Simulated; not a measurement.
This BeS2 structure is the end of a relaxation. The cell was found from a structure generator's guess, not taken from experiment.

Level of theory: DFT PBE, scalar-relativistic, plane waves, PAW. Cutoff 420 eV, Γ-centred mesh, Gaussian smearing, no spin polarisation.

The sheet is periodic along a and b; c holds vacuum.

```
CELL_PARAMETERS angstrom
2.90348 0.00000 0.00000
-1.45174 2.51449 0.00000
0.00000 0.00000 29.66747
ATOMIC_POSITIONS crystal
Be 0.00000 0.00000 0.28689
S 0.66667 0.33333 0.33714
S 0.33333 0.66667 0.23664
```

Energies over the elements count from the elements' standard structures at the same level, with no fitted energy shifts.

(1) What layer group does it have?

(2) How far does it lie from the elements in energy?

(3) Is it a metal?

Answers

(1) p-3m1 (No. 72). In-plane cell: a = 2.903 Å, b = 2.903 Å, γ = 120.0°, thickness 2.98 Å between the outermost nuclei. Be at height 1.49 Å has 6 S at 2.24 Å; S at height 2.98 Å has 3 Be at 2.24 Å.

(2) 0.00 eV/atom. The formation energy is too near zero to say whether this cell lies below the elements.

(3) Yes, bands cross the Fermi level on the 18×18×1 mesh.

The last run used an 18×18×1 mesh for its 3-atom cell and Gaussian smearing of 0.10 eV. For metals, differences of a few meV/atom aren't resolved. The reference form of S is held partly by dispersion forces, which this level lacks. Symmetry constrained the relaxation, so the result can be a saddle point.

Wall-clock times with 3 atoms in the input, where recorded: PBE single point, 3.2 s; PBE cell relaxation (2 runs), 28 to 40 s each. They ran on one thread of Arm Neoverse V1. Launch command: `dft run input.yaml --threads 1 --pin off --max-ram 2048MiB --backend cpu --events-out ev --progress --plain --runs-dir out`. The times give a sense of scale, and aren't a controlled comparison. The hosts were shared, and the program was a development build.
